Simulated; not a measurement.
# Is this Li₂ZrN₂ structure stable?

It was reached by relaxing an invented guess, and it needn't be the stable form of this composition.

These are results of DFT PBE, scalar-relativistic, plane waves, PAW, not measurements. The final run on the 5-atom cell used 420 eV, a Γ-centred 12×12×6 mesh, 0.02 eV smearing and no spin polarisation.

```cif
data_structure
_symmetry_space_group_name_H-M 'P 1'
_symmetry_Int_Tables_number 1
_cell_length_a 3.2863
_cell_length_b 3.2863
_cell_length_c 5.4687
_cell_angle_alpha 90.000
_cell_angle_beta 90.000
_cell_angle_gamma 120.000
_cell_volume 51.15
loop_
_atom_site_label
_atom_site_type_symbol
_atom_site_fract_x
_atom_site_fract_y
_atom_site_fract_z
_atom_site_occupancy
Li1 Li 0.66667 0.33333 0.61794 1
Li2 Li 0.33333 0.66667 0.38206 1
Zr1 Zr 0.00000 0.00000 0.00000 1
N1 N 0.66667 0.33333 0.22259 1
N2 N 0.33333 0.66667 0.77741 1
```

Energies over the elements count from the elements' standard structures at the same level (N₂ as a molecule), with no fitted energy shifts.

Problem. These tests were run: energy against the elements; phonons on a 3×3×1 q mesh. What do they show?

Solution.

| test | result |
| --- | --- |
| energy against the elements | −1.135 eV/atom |
| phonons on a 3×3×1 q mesh | no imaginary mode on the mesh |

It fails none of these tests. Whether a mixture of other phases lies lower isn't tested here.

The run for the phonons used a 12×12×6 k mesh.

Wall times, where recorded: PBE single point (5 atoms), 3.4 s; PBE cell relaxation (2 runs, 5 atoms), 29 to 55 s each; PBE phonon run, 27 min. They ran on one thread of Intel Xeon at 2.5 GHz (Skylake/Cascade Lake). Launch command: `dft run input.yaml --threads 1 --pin off --max-ram 2560MiB --backend cpu --events-out ev --progress --plain --runs-dir out`. This isn't a like-for-like benchmark. The hosts were shared with other jobs. The program was a development build.
